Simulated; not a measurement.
TlI, CsCl type, relaxed with r2SCAN in a PAW code. The symmetry is Pm-3m (No. 221, cubic); conventional cell a = 4.244 Å, 38.22 Å³ an atom. Tl is surrounded by 8 I at 3.68 Å; I is surrounded by 8 Tl at 3.68 Å.

The axes x, y and z are those of this cell:
```yaml
crystal:
  lattice:
    - [4.24414, 0.00000, 0.00000]
    - [0.00000, 4.24414, 0.00000]
    - [0.00000, 0.00000, 4.24414]
  atoms:
    - { symbol: Tl, position: [0.00000, 0.00000, 0.00000] }
    - { symbol: I, position: [0.50000, 0.50000, 0.50000] }
```

Unstrained: With PBE the valence top lies at Γ–R (0.33 of the way from Γ) and the conduction bottom at R, 1.727 eV higher; the smallest vertical gap, at X, is 2.042 eV. With r2SCAN the valence top lies at k = (0.169, 0.172, 0.172) and the conduction bottom at R, 2.070 eV higher; the smallest vertical gap, at X, is 2.479 eV. With HSE06 the valence top lies at k = (0.169, 0.172, 0.172) and the conduction bottom at R, 2.373 eV higher; the smallest vertical gap, at X, is 2.678 eV. Meshes: PBE 6×6×6, r2SCAN 6×6×6, HSE06 4×4×4. Strains are changes of length per length, and xy shears are angles. After each strain the atoms were relaxed again with r2SCAN within the symmetry that the strain leaves, so tilts or polar shifts that break it weren't tested; points keep the names that they have in the unstrained zone. No spin polarisation and no zero-point or thermal motion.

Question: Apply uniaxial +5.52 % along [111], other directions held. How far does the gap move, against the unstrained cell?

Answer: r2SCAN: the gap goes from 2.070 to 2.080 eV (+0.010 eV); the edges go from (0.169, 0.172, 0.172) → R to (0.146, 0.146, -0.219) → R. HSE06: the gap goes from 2.373 to 2.412 eV (+0.039 eV); the edges go from (0.169, 0.172, 0.172) → R to (0.146, 0.146, -0.219) → R. The r2SCAN energy rises by 7.8 meV an atom.

Question: For epitaxial -1.09 % in the plane normal to [111], how far does the free direction move, and what happens to the gap?

Answer: The normal strain at zero normal stress is +1.36 %, 1.25 of the in-plane strain with the sign turned. r2SCAN: the gap goes from 2.070 to 1.964 eV (-0.106 eV); the edges go from (0.169, 0.172, 0.172) → R to (0.161, 0.161, -0.193) → R. HSE06: the gap goes from 2.373 to 2.264 eV (-0.109 eV); the edges go from (0.169, 0.172, 0.172) → R to (0.161, 0.161, -0.193) → R.

Question: Estimate what xy shear, engineering strain (angle) -2.41 % does to the gap.

Answer: r2SCAN: the gap goes from 2.070 to 1.999 eV (-0.071 eV); the edges go from (0.169, 0.172, 0.172) → R to (0.177, 0.180, 0.156) → R. HSE06: the gap goes from 2.373 to 2.302 eV (-0.071 eV); the edges go from (0.169, 0.172, 0.172) → R to (0.177, 0.180, 0.156) → R. The r2SCAN energy rises by 0.5 meV an atom.

Spin-orbit coupling is left out; in compounds of Pb, Bi, Tl or Hg it can lower a gap by up to about 1 eV, split its edges or invert the bands.

Where an edge lies off the special points, it is a point of the mesh or the k point where a search put PBE's edge or least direct gap, reused for the other functionals, whose own edges may lie a little apart.

Coordinates of k points refer to the reciprocal vectors of the primitive cell of the runs.

The meshes of the hybrids are coarse, so their gaps aren't converged to the digits shown.

Cost: 12 timed runs behind this (inputs of 2 atoms) needed 4.7 s to 2.9 min of wall time each (median 36 s), on 2 to 4 threads of Intel Xeon at 2.5 GHz (Skylake/Cascade Lake), where recorded. For example: r2SCAN single point (4 runs), 4.7 to 12 s each on 2 to 4 threads; PBE band structure, 8.7 s on 2 threads; r2SCAN relaxation, 36 s on 2 threads; PBE relaxation, 37 s on 2 threads; HSE06 single point (4 runs), 51 s to 2.9 min each on 2 to 4 threads. Launch command of the longest: `dft run input.yaml --threads 2 --pin off --max-ram 2211MiB --backend cpu --events-out ev --progress --plain --runs-dir out`. This isn't a like-for-like benchmark. Some hosts were shared, and the program was a development build.
